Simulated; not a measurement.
# H4SO5 — S-33 nuclear quadrupole resonance

Cell: a Materials Project structure (computed, not necessarily an observed phase) whose atoms were relaxed with PBE, the cell held.

```yaml
crystal:
  lattice:
    - [7.09940, 0.00000, 0.00000]
    - [0.00000, 6.94262, 0.00000]
    - [-2.38817, 0.00000, 7.65474]
  atoms:
    - { symbol: H, position: [0.77194, 0.33518, 0.70401] }
    - { symbol: H, position: [0.22806, 0.83518, 0.79599] }
    - { symbol: H, position: [0.22806, 0.66482, 0.29599] }
    - { symbol: H, position: [0.77194, 0.16482, 0.20401] }
    - { symbol: H, position: [0.27635, 0.88246, 0.22449] }
    - { symbol: H, position: [0.72365, 0.38246, 0.27551] }
    - { symbol: H, position: [0.59210, 0.19619, 0.58152] }
    - { symbol: H, position: [0.40790, 0.69619, 0.91848] }
    - { symbol: H, position: [0.40790, 0.80381, 0.41848] }
    - { symbol: H, position: [0.59210, 0.30381, 0.08152] }
    - { symbol: H, position: [0.89864, 0.81863, 0.39070] }
    - { symbol: H, position: [0.10136, 0.31863, 0.10930] }
    - { symbol: H, position: [0.10136, 0.18137, 0.60930] }
    - { symbol: H, position: [0.89864, 0.68137, 0.89070] }
    - { symbol: H, position: [0.72365, 0.11754, 0.77551] }
    - { symbol: H, position: [0.27635, 0.61754, 0.72449] }
    - { symbol: S, position: [0.74960, 0.65448, 0.53988] }
    - { symbol: S, position: [0.25040, 0.15448, 0.96012] }
    - { symbol: S, position: [0.25040, 0.34552, 0.46012] }
    - { symbol: S, position: [0.74960, 0.84552, 0.03988] }
    - { symbol: O, position: [0.65947, 0.51142, 0.40548] }
    - { symbol: O, position: [0.93871, 0.75829, 0.00424] }
    - { symbol: O, position: [0.06129, 0.24171, 0.99576] }
    - { symbol: O, position: [0.93871, 0.74171, 0.50424] }
    - { symbol: O, position: [0.73104, 0.30263, 0.17097] }
    - { symbol: O, position: [0.26896, 0.80263, 0.32903] }
    - { symbol: O, position: [0.26896, 0.69737, 0.82903] }
    - { symbol: O, position: [0.73104, 0.19737, 0.67097] }
    - { symbol: O, position: [0.34053, 0.48858, 0.59452] }
    - { symbol: O, position: [0.65947, 0.98858, 0.90548] }
    - { symbol: O, position: [0.61531, 0.81458, 0.54262] }
    - { symbol: O, position: [0.38469, 0.31458, 0.95738] }
    - { symbol: O, position: [0.38469, 0.18542, 0.45738] }
    - { symbol: O, position: [0.61531, 0.68542, 0.04262] }
    - { symbol: O, position: [0.83120, 0.56181, 0.71413] }
    - { symbol: O, position: [0.16880, 0.06181, 0.78587] }
    - { symbol: O, position: [0.16880, 0.43819, 0.28587] }
    - { symbol: O, position: [0.83120, 0.93819, 0.21413] }
    - { symbol: O, position: [0.06129, 0.25829, 0.49576] }
    - { symbol: O, position: [0.34053, 0.01142, 0.09452] }
```

Atoms are numbered from 1 in the order listed; like atoms form one site, named after its first atom.

The numbers come from a DFT calculation (r2SCAN, plane waves and PAW, scalar-relativistic, 500 eV cutoff, Γ-centred 4×4×3 k-points, Fermi–Dirac smearing 0.02 eV).

S-33: I = 3/2, Q = -69.40 mb (year-2017 value). Static lattice, zero field.

Problem. Predict the zero-field S-33 lines of each site.

Solution. For I = 3/2 there is one line, ν = (|C_Q|/2)(1 + η²/3)^½.

| site | atoms | V_zz (10²¹ V/m²) | C_Q (MHz) | η | line frequencies (MHz) |
| --- | --- | --- | --- | --- | --- |
| S | 17, 18, 19, 20 | 3.88 | -6.51 | 0.34 | 3.31 |

The largest force is 0.7 eV/Å, so the atoms aren't at the calculated equilibrium and relaxing them would move these values.

Cost: the run behind this (40 atoms in its input) took 4.1 min of wall time on one thread of Arm Neoverse V1. Command: `dft run input.yaml --threads 1 --pin off --max-ram 3072MiB --backend cpu --events-out ev --progress --plain --runs-dir out`. The host was shared with other jobs. The program was a development build.
